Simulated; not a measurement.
Computed with DFT PBE, scalar-relativistic, plane waves, PAW. All cells share a 420 eV cutoff and Γ-centred k meshes spaced at most about 0.3 Å⁻¹ (about 0.25 or finer for metals, 2π included). No spin polarisation.

All energies are static (0 K, no zero-point motion).

Two relaxed structures of SiBr5:

A.

```yaml
crystal:
  lattice:
    - [8.62857, 0.00000, 0.00000]
    - [-4.31428, 7.47256, 0.00000]
    - [0.00000, 0.00000, 10.95728]
  atoms:
    - { symbol: Si, position: [0.66667, 0.33333, 0.27322] }
    - { symbol: Si, position: [0.33333, 0.66667, 0.72678] }
    - { symbol: Br, position: [0.00000, 0.00000, 0.10519] }
    - { symbol: Br, position: [0.00000, 0.00000, 0.89481] }
    - { symbol: Br, position: [0.52724, 0.47276, 0.20522] }
    - { symbol: Br, position: [0.52724, 0.05448, 0.20522] }
    - { symbol: Br, position: [0.94552, 0.47276, 0.20522] }
    - { symbol: Br, position: [0.66667, 0.33333, 0.47496] }
    - { symbol: Br, position: [0.05448, 0.52724, 0.79478] }
    - { symbol: Br, position: [0.47276, 0.52724, 0.79478] }
    - { symbol: Br, position: [0.47276, 0.94552, 0.79478] }
    - { symbol: Br, position: [0.33333, 0.66667, 0.52504] }
```

B.

```yaml
crystal:
  lattice:
    - [6.46698, 0.00000, 0.00000]
    - [0.00000, 6.46698, 0.00000]
    - [0.00000, 0.00000, 6.46698]
  atoms:
    - { symbol: Si, position: [0.00000, 0.00000, 0.00000] }
    - { symbol: Br, position: [0.80153, 0.80153, 0.19847] }
    - { symbol: Br, position: [0.80153, 0.19847, 0.80153] }
    - { symbol: Br, position: [0.19847, 0.80153, 0.80153] }
    - { symbol: Br, position: [0.19847, 0.19847, 0.19847] }
    - { symbol: Br, position: [0.50000, 0.50000, 0.50000] }
```

Question: Which form is favoured at zero pressure, and by what margin per atom?

Answer: A is lower, by 200 meV/atom. A has space group P-3m1 (No. 164), 58.9 Å³/atom and a gap of 2.14 eV on its mesh; B has space group P-43m (No. 215), 45.1 Å³/atom and no gap. A holds Br–Br pairs (shortest 2.31 Å); in B the shortest Br–Br distance is 3.38 Å. In A, around Si lie 4 Br at 2.21 Å; Br on a site of symmetry 3m is surrounded by 1 Br at 2.31 Å; Br on a site of symmetry m is surrounded by 1 Si at 2.21 Å; 1 more site not described. In B, around Si lie 4 Br at 2.22 Å; Br on a site of symmetry 3m has 1 Si at 2.22 Å and 1 Br at 3.38 Å; around Br on a site of symmetry -43m lie 4 Br at 3.38 Å (long against the sum of covalent radii). Both come from invented guesses.

No dispersion correction is applied, so the spacing and binding between layers, chains or molecules are poorly described (P-3m1, P-43m), and this can change margins and order among such cells. Kohn–Sham gaps at this level usually fall short of measured ones. In P-43m an odd number of electrons in the primitive cell allows no gap without spin; a larger cell or a magnetic state could open one. Cells relaxed within their symmetry can be saddle points.
